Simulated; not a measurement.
System: LaN (rock salt type), 2 atoms in the cell.

```
La N
1.0
     0.00000    2.66000    2.66000
     2.66000    0.00000    2.66000
     2.66000    2.66000    0.00000
La N
1 1
Direct
  0.00000 0.00000 0.00000
  0.50000 0.50000 0.50000
```

Code and potentials: all-electron LAPW. Settings: k-mesh 6×6×6 Γ-centred; Fermi–Dirac smearing of 0.02 eV; no spin polarisation; no spin–orbit coupling.

Plain PBE gives:

| Property | Result |
| --- | --- |
| Pressure | -0.74 GPa |
| Gap on the mesh | no clear gap |

Task: What changes under r²SCAN?

Result: The pressure goes down by 0.21 GPa to -0.95 GPa; gap on the mesh: 0.24 eV.

A gap read on the mesh is an upper bound of this method's gap, since the mesh can miss a band edge. The k-mesh is modest, so these values aren't fully converged in k. Spin–orbit coupling is left out; with heavy elements it can shift the gap and split levels by tenths of an eV. The real crystal is a semiconductor; semilocal functionals such as PBE can close its gap, a known failure.
